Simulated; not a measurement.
Input

```yaml
crystal:
  lattice:
    - [2.6195291504, 0.0, 0.0]
    - [0.0, 2.6195291504, 0.0]
    - [0.0, 0.0, 2.6195291504]
  atoms:
    - { symbol: Ru, position: [0.0, 0.0, 0.0] }
hamiltonian:
  xc: revpbe
  pseudopotentials:
    kind: paw
    paw:
      Ru: "pseudopotentials/Ru.paw"
basis:
  ecutwfc: 420
  fft_grid_basis: typed
kpoints:
  mp_grid: { grid: [14, 14, 14], shift: [0, 0, 0] }
magnetization:
  spin_polarized: false
scf:
  occupations: { method: fermi_dirac, width: 0.1 }
  lower_state_search: "off"
output:
  stress: true
  write_density: true
  write_potential: true
  elf: true
  volumetric_format: npy
```

and its output:

```
Engine: dft, x86_64-unknown-linux-gnu
Pseudopotentials: kind: paw
Pseudopotential: Ru, paw, valence charge 16, recommended cutoff 420 eV (normal) 
Functional definition: revPBE
  parameter kappa = 1.245
  parameter beta = 0.06672455060314922
  exchange = pbe_x(kappa = kappa, mu = beta*pi^2/3)
  correlation = pbe_c(beta = beta)
Crystal: 1 atoms, lattice volume = 17.975 Å³
Basis set: ecut = 420 eV, 365 PW (Γ)
Bands: 12, of which v1, the nominal top of the filled ones, is band 8 counted from 1 (7 counted from 0)
Symmetry: 48 space group operations
Space group: Pm-3m (ITA 221), of the structure as read, at distance tolerance 2.6e-5 Å
k-points: 120 of 2744
Non-local potential: Ru, projectors of the file, l = 0: 3, l = 1: 2, l = 2: 2, l = 3: 1
PAW form: soft (Blöchl's): semilocal exchange-correlation on the pseudo side does not see the compensation charge
PAW frozen core: Ru, regenerated for the run's functional, and the local potential with it (the file was generated under x = pbe(κ = 0.804, μ = 0.2195149727645171), c = pbe(β = 0.06672455060314922))
PAW one-centre angular grid: Ru, 590 points (default); XC on 64 Gauss nodes
Initial density: superposition of atomic densities (neutral atoms: chi_scale 0, normalization atom), corrected by the library's trained network
Initial wavefunctions: pseudopotential atomic-orbital guess
Functional: x = revpbe(κ = 1.245, μ = 0.2195149727645171), c = pbe(β = 0.06672455060314922)
SCF iter   1: F=—  HF=-5882.666398 eV  |F-HF|=—  |Δ(HF+E_count)|=         —  Δρ=6.86e-3  dr2=4.73e-3  ethr=1.77e-3  ⟨swp⟩=5.1  Hψ=8197  notcnv=0
SCF iter   2: F=—  HF=-5882.665830 eV  |F-HF|=—  |Δ(HF+E_count)|=   5.68e-4  Δρ=3.70e-3  dr2=1.05e-3  ethr=2.95e-5  ⟨swp⟩=2.0  Hψ=2705  notcnv=0
SCF iter   3: F=—  HF=-5882.666061 eV  |F-HF|=—  |Δ(HF+E_count)|=   2.30e-4  Δρ=5.17e-4  dr2=3.92e-5  ethr=6.54e-6  ⟨swp⟩=2.0  Hψ=1663  notcnv=0
SCF iter   4: F=—  HF=-5882.666070 eV  |F-HF|=—  |Δ(HF+E_count)|=   9.21e-6  Δρ=1.20e-4  dr2=1.67e-6  ethr=2.45e-7  ⟨swp⟩=2.0  Hψ=1966  notcnv=0
iter 5 did not close the SCF: its close was put off for the readings that it lacked (scf_convergence_deferred on its scf_iter line)
SCF iter   5: F=-5882.666070 eV  HF=-5882.666070 eV  |F-HF|=2.23e-8  |Δ(HF+E_count)|=   5.91e-8  Δρ=1.19e-5  dr2=7.71e-9  ethr=1.05e-8  ⟨swp⟩=2.0  Hψ=2354  notcnv=0
SCF iter   6: F=-5882.666070 eV  HF=-5882.666070 eV  |F-HF|=6.24e-10  |Δ(HF+E_count)|=   2.34e-8  Δρ=3.74e-6  dr2=5.25e-10  ethr=4.82e-11  ⟨swp⟩=4.7  Hψ=7632  notcnv=0
SCF 1 converged in 6 iterations: F = -5882.666070 eV  dr2 = 5.25e-10
SCF converged after 6 iterations
Free energy (F): -5882.666070 eV
Harris-Foulkes:  -5882.666070 eV  (|F-HF|=6.24e-10)
Internal energy: -5882.602708 eV  (E = F + TS)
E sigma→0 (E₀):  -5882.634389 eV
Entropy (-TS):   -0.063362 eV (-63.362 meV/atom)
Fermi energy:    16.710930 eV
--- Per-component energies (eV) ---
  E_band       = -152.654392
  E_kinetic    = 511.559902
  E_local      = -1624.352969  (includes V_loc(G=0)·N_el)
  E_nonlocal   = 344.624148
  E_hartree    = 536.932048
  E_xc         = -188.257802
  E_vxc        = -235.821210  (∫ρ·V_xc dr)
  E_paw        = -3466.654874  (= ΣΔE_a)
  E_vpaw       = -222.528399  (= ΣTr[D̂ρ^β])
  E_aug_tail   = -0.000174  (compensation charges beyond the density's cutoff)
  E_ewald      = -1996.380899
  E_core_change = -0.072087  (= ΣΔE_core)
  E_smearing   = -0.063362  (= −TS)
  E_closure    = 0.000000  (closes the sum)
  Σ components = -5882.666070   (vs F -5882.666070, Δ=0.00e0)
--- Stress (GPa, compression-positive) ---
      -17.917476       0.000000       0.000000
       -0.000000     -17.917476      -0.000000
        0.000000       0.000000     -17.917476
  P = ⅓ Tr σ = -17.9175 GPa (-179.175 kbar)
--- Band table (eV; the first three rows and the last of 120) ---
  k-point 0: bands = ["-55.9750", "-25.5807", "-25.5807", "-25.5807", "10.3597", "12.2692", "12.2692", "18.0266", "18.0266", "18.0266", "32.3692", "32.3692"]
  k-point 1: bands = ["-55.9711", "-25.6166", "-25.5777", "-25.5777", "10.4980", "12.2978", "12.3977", "17.8996", "17.8996", "18.0364", "31.4706", "32.6162"]
  k-point 2: bands = ["-55.9602", "-25.7166", "-25.5692", "-25.5692", "10.8726", "12.3789", "12.7968", "17.5607", "17.5607", "18.0639", "29.6457", "33.3063"]
  k-point 119: bands = ["-55.7436", "-26.1137", "-26.1137", "-26.1137", "12.8673", "12.8673", "12.8673", "19.7229", "19.7229", "26.1515", "28.0457", "28.0457"]
```

The revPBE equation of state behind this needed 0.68 s (wall time) on 2 threads of AMD EPYC 9R45 (Zen 5). The host was shared with other jobs. The program was a development build.
